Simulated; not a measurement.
Input

```yaml
crystal:
  lattice:
    - [2.4746097377, 0.0, 0.0]
    - [-1.2373048688, 2.1430748973, 0.0]
    - [0.0, 0.0, 10.1967852839]
  atoms:
    - { symbol: C, position: [0.0, 1.0, 0.25] }
    - { symbol: C, position: [0.0, 0.0, 0.75] }
    - { symbol: C, position: [0.3333333333, 0.6666666667, 0.25] }
    - { symbol: C, position: [0.6666666667, 0.3333333333, 0.75] }
hamiltonian:
  xc: revpbe0
  pseudopotentials:
    kind: paw
    paw:
      C: "pseudopotentials/C.paw"
basis:
  ecutwfc: 420
  fft_grid_basis: typed
kpoints:
  mp_grid: { grid: [7, 7, 2], shift: [0, 0, 0] }
magnetization:
  spin_polarized: false
scf:
  occupations: { method: fermi_dirac, width: 0.1 }
```

and its output:

```
Engine: dft, x86_64-unknown-linux-gnu
Pseudopotentials: kind: paw
Pseudopotential: C, paw, valence charge 4, recommended cutoff 420 eV (normal) 
Functional definition: revPBE0
  parameter a = 0.25
  parameter kappa = 1.245
  parameter beta = 0.06672455060314922
  exchange = (1 - a)*pbe_x(kappa = kappa, mu = beta*pi^2/3) + a*exact_x
  correlation = pbe_c(beta = beta)
Crystal: 4 atoms, lattice volume = 54.076 Å³
Basis set: ecut = 420 eV, 1025 PW (Γ)
Bands: 12, of which v1, the nominal top of the filled ones, is band 8 counted from 1 (7 counted from 0)
Symmetry: 24 space group operations
Space group: P63/mmc (ITA 194), of the structure as read, at distance tolerance 3.8e-5 Å
k-points: 16 of 98
Non-local potential: C, projectors of the file, l = 0: 2, l = 1: 2, l = 2: 1
PAW form: soft (Blöchl's): semilocal exchange-correlation on the pseudo side does not see the compensation charge
PAW frozen core: C, regenerated for the run's functional, and the local potential with it (the file was generated under x = pbe(κ = 0.804, μ = 0.2195149727645171), c = pbe(β = 0.06672455060314922))
PAW one-centre angular grid: C, 110 points (default); XC on 64 Gauss nodes
Initial density: superposition of atomic densities (neutral atoms: chi_scale 0, normalization atom), corrected by the library's trained network
Initial wavefunctions: pseudopotential atomic-orbital guess
Functional: x = revpbe(κ = 1.245, μ = 0.2195149727645171), c = pbe(β = 0.06672455060314922), warm-up for x = 0.75 revpbe(κ = 1.245, μ = 0.2195149727645171) + 0.25 exact, c = pbe(β = 0.06672455060314922)
SCF iter   1: F=—  HF=-1007.618570 eV  |F-HF|=—  |Δ(HF+E_count)|=         —  Δρ=3.75e-3  dr2=6.83e-3  ethr=1.77e-3  ⟨swp⟩=9.0  Hψ=1010  notcnv=0
SCF iter   2: F=—  HF=-1007.621954 eV  |F-HF|=—  |Δ(HF+E_count)|=   3.38e-3  Δρ=1.89e-3  dr2=9.68e-4  ethr=4.27e-5  ⟨swp⟩=3.2  Hψ=402  notcnv=0
iter 3 solved again at ethr=1.30e-7 eV; its pass at ethr=6.05e-6 eV (dr2=2.08e-5 eV) is discarded
SCF iter   3: F=-1007.622457 eV  HF=-1007.622474 eV  |F-HF|=1.65e-5  |Δ(HF+E_count)|=   5.20e-4  Δρ=3.36e-4  dr2=2.09e-5  ethr=1.30e-7  ⟨swp⟩=2.9  Hψ=768  notcnv=0
SCF 1 stopped early in 3 iterations: F = -1007.622457 eV  dr2 = 2.09e-5
Initial density: handed on by an earlier stage of this run
Initial wavefunctions: those handed on with the density
Functional: x = 0.75 revpbe(κ = 1.245, μ = 0.2195149727645171) + 0.25 exact, c = pbe(β = 0.06672455060314922)
Frozen-core exchange: fock
SCF iter   1: F=—  HF=-1006.880607 eV  |F-HF|=—  |Δ(HF+E_count)|=         —  Δρ=6.44e-3  dr2=1.22e-2  ethr=1.30e-6  ⟨swp⟩=9.4  Hψ=1054  notcnv=0
SCF iter   2: F=—  HF=-1006.875956 eV  |F-HF|=—  |Δ(HF+E_count)|=   4.65e-3  Δρ=2.56e-3  dr2=1.49e-3  ethr=1.30e-6  ⟨swp⟩=4.0  Hψ=479  notcnv=0
SCF iter   3: F=—  HF=-1006.879428 eV  |F-HF|=—  |Δ(HF+E_count)|=   3.47e-3  Δρ=8.31e-4  dr2=1.27e-4  ethr=1.30e-6  ⟨swp⟩=3.5  Hψ=483  notcnv=0
SCF iter   4: F=—  HF=-1006.879382 eV  |F-HF|=—  |Δ(HF+E_count)|=   4.53e-5  Δρ=1.66e-4  dr2=9.44e-6  ethr=7.62e-7  ⟨swp⟩=2.0  Hψ=322  notcnv=0
SCF iter   5: F=-1006.879450 eV  HF=-1006.879451 eV  |F-HF|=1.09e-6  |Δ(HF+E_count)|=   6.85e-5  Δρ=8.41e-5  dr2=2.03e-6  ethr=2.68e-8  ⟨swp⟩=3.8  Hψ=604  notcnv=0
SCF 2 stopped early in 5 iterations: F = -1006.879450 eV  dr2 = 2.03e-6
hybrid outer 1: dexx = +4.643e-3 eV, tail = 2.27e-5 eV
Frozen-core exchange: fock
SCF iter   1: F=—  HF=-1006.879513 eV  |F-HF|=—  |Δ(HF+E_count)|=         —  Δρ=4.72e-5  dr2=4.55e-7  ethr=7.10e-7  ⟨swp⟩=4.5  Hψ=477  notcnv=0
iter 2 solved again at ethr=1.41e-10 eV; its pass at ethr=2.64e-9 eV (dr2=2.26e-8 eV) is discarded
SCF iter   2: F=-1006.879513 eV  HF=-1006.879513 eV  |F-HF|=1.79e-8  |Δ(HF+E_count)|=   1.04e-8  Δρ=1.28e-5  dr2=5.50e-8  ethr=1.41e-10  ⟨swp⟩=2.8  Hψ=829  notcnv=0
SCF 3 converged in 2 iterations: F = -1006.879513 eV  dr2 = 5.50e-8
hybrid outer 2: dexx = +3.288e-7 eV, tail = 1.23e-7 eV, Δε = 2.76e-3 eV (about 2.32e-4 eV left of the loop's levels)
hybrid SCF converged: 2 outer / 7 inner (+3 warm-up), last move |dexx| = 3.29e-7 eV, tail = 1.23e-7 eV
Stability not checked: this state was not tested for a lower state beside it, because the functional holds exact exchange (a hybrid, or Hartree-Fock), whose exchange loop this test does not read (fock_operator; see scf.lower_state_search)
Free energy (F): -1006.879513 eV
Frozen-core exchange: fock
Harris-Foulkes:  -1006.879513 eV  (|F-HF|=1.79e-8)
Internal energy: -1006.879513 eV  (E = F + TS)
E sigma→0 (E₀):  -1006.879513 eV
Fermi energy:    3.099248 eV
--- Per-component energies (eV) ---
  E_band       = -126.022597
  E_kinetic    = 360.568260
  E_local      = -1174.547140  (includes V_loc(G=0)·N_el)
  E_nonlocal   = 105.047162
  E_hartree    = 437.423266
  E_xc         = -148.694528
  E_vxc        = -183.651287  (∫ρ·V_xc dr)
  E_exx        = -42.400824  (= α·E_x^exact, valence–valence)
  E_paw        = -400.221711  (= ΣΔE_a)
  E_vpaw       = -23.483830  (= ΣTr[D̂ρ^β])
  E_aug_tail   = 0.000025  (compensation charges beyond the density's cutoff)
  E_ewald      = -143.948929
  E_core_change = -0.105094  (= ΣΔE_core)
  E_smearing   = -0.000000  (= −TS)
  E_closure    = -0.000000  (closes the sum)
  Σ components = -1006.879513   (vs F -1006.879513, Δ=0.00e0)
--- Band table (eV; the first three rows and the last of 16) ---
  k-point 0: bands = ["-19.3284", "-19.3234", "-6.1492", "-6.0209", "-1.2971", "-1.2971", "-1.2970", "-1.2970", "6.7174", "8.8268"]
  k-point 1: bands = ["-19.3258", "-19.3258", "-6.0858", "-6.0858", "-1.2966", "-1.2966", "-1.2966", "-1.2966", "7.4825", "7.4825"]
  k-point 2: bands = ["-18.8066", "-18.8018", "-5.5119", "-5.3865", "-3.2114", "-3.2110", "-2.2386", "-2.2385", "7.3658", "9.4533"]
  k-point 15: bands = ["-13.3837", "-13.3837", "-10.6338", "-10.6338", "-8.6232", "-8.6232", "0.9998", "0.9998", "5.2185", "5.2185"]
  guard bands above this table: 2 of the run's 12 bands. The solve was not asked for them (output.publish_guard_bands: true or output.eigenvalues: true publishes all)
```

Run time: the run behind this (4 atoms in its input) took 3.7 s of wall time on 4 threads (processor not recorded). The program was a development build.
